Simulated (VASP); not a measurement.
Input of a VASP 6.6.1 run:

File INCAR:

```
SYSTEM = H2C19
PREC     = Accurate       ! precision mode
ENCUT    = 520            ! plane-wave cutoff, eV
EDIFF    = 1E-6           ! SCF threshold, eV
ISMEAR   = 0              ! smearing method
SIGMA    = 0.02           ! smearing width, eV
LREAL    = Auto         
LASPH    = .True.         ! aspherical terms in the spheres
NELM     = 100            ! most SCF steps
ALGO     = Fast           ! electronic algorithm
ISIF     = 2              ! what is computed and relaxed
LWAVE    = .False.        ! write WAVECAR
LCHARG   = .True.         ! write CHGCAR
GGA      = PE             ! functional
IVDW     = 12             ! dispersion correction
LELF     = .True.         ! ELF
LVHAR    = .True.       
NBANDS   = 55             ! bands
```

Contents of KPOINTS:

```
Automatic mesh
0
Gamma
  2 2 1
  0 0 0
```

POSCAR

```
H2C19
1.0
    7.3980000000      0.0000000000      0.0000000000
   -3.6990000000      6.4068560000      0.0000000000
    0.0000000000      0.0000000000     12.0000000000
C H
19 2
Direct
    0.0051257897      0.0096738556      0.0819027500
    0.2284092905      0.1218691352      0.0784667500
    0.0023749850      0.3393566205      0.0784475000
    0.2253044180      0.4527991577      0.0678774167
    0.0035102487      0.6740207678      0.0757862500
    0.2262492820      0.7863109456      0.0789745833
    0.3394336245      0.0094687628      0.0858708333
    0.5596262227      0.1218617993      0.0975552500
    0.3378068838      0.3418843814      0.0714581667
    0.5609087426      0.4520632273      0.0680182500
    0.3307340998      0.6707085347      0.0730727500
    0.5525749775      0.7718912365      0.0982062500
    0.6750000367      0.0098800410      0.1232588333
    0.8981874864      0.1226058460      0.0923925833
    0.6705164858      0.3385612225      0.0806966667
    0.8934846312      0.4535391462      0.0797349167
    0.6726934694      0.6702563629      0.0698436667
    0.8930538009      0.7862914353      0.0759373333
    0.6008893479      0.8471652867      0.2172149167
    0.7014238146      0.7927473319      0.2533292500
    0.4670893971      0.8212809840      0.2669545833
```

Potentials or basis: VASP PAW PBE potentials, release 64 (C, H).

Launch:

```bash
$ cat potpaw_PBE.64/C/POTCAR potpaw_PBE.64/H/POTCAR > POTCAR
$ mpirun -np 1 vasp_std > vasp.out
```

Task: Estimate the dispersion energy per atom.

Result: -0.085 eV.

Task: Predict the largest force.

Result: 0.825 eV/Å.

Forces in eV/Å, atoms in the order of the input:
```
C    0.020 -0.090 -0.036
C    0.015 -0.094 -0.031
C    0.020 -0.070 -0.007
C    0.033 -0.088  0.029
C    0.022 -0.076 -0.002
C    0.018 -0.076 -0.011
C    0.014 -0.080 -0.059
C    0.023 -0.082 -0.080
C    0.025 -0.078  0.015
C    0.018 -0.086  0.027
C    0.034 -0.059  0.018
C    0.018 -0.065 -0.135
C    0.001 -0.058 -0.083
C    0.010 -0.089 -0.062
C    0.008 -0.066 -0.025
C    0.014 -0.080 -0.013
C   -0.002 -0.056  0.029
C    0.021 -0.072 -0.003
C   -0.087  0.384  0.178
H   -0.164  0.778  0.219
H   -0.061  0.200  0.034
```

Caveat: the k mesh is coarse (spacing up to 0.49 Å⁻¹), so the values aren't converged.

Time and hardware: the PBE+D3(BJ) single point behind this (21 atoms in its input) took 4 min of wall time on one MPI rank of Intel Xeon Platinum 8259CL (Skylake/Cascade Lake). The host was shared with other jobs, which can slow a run.
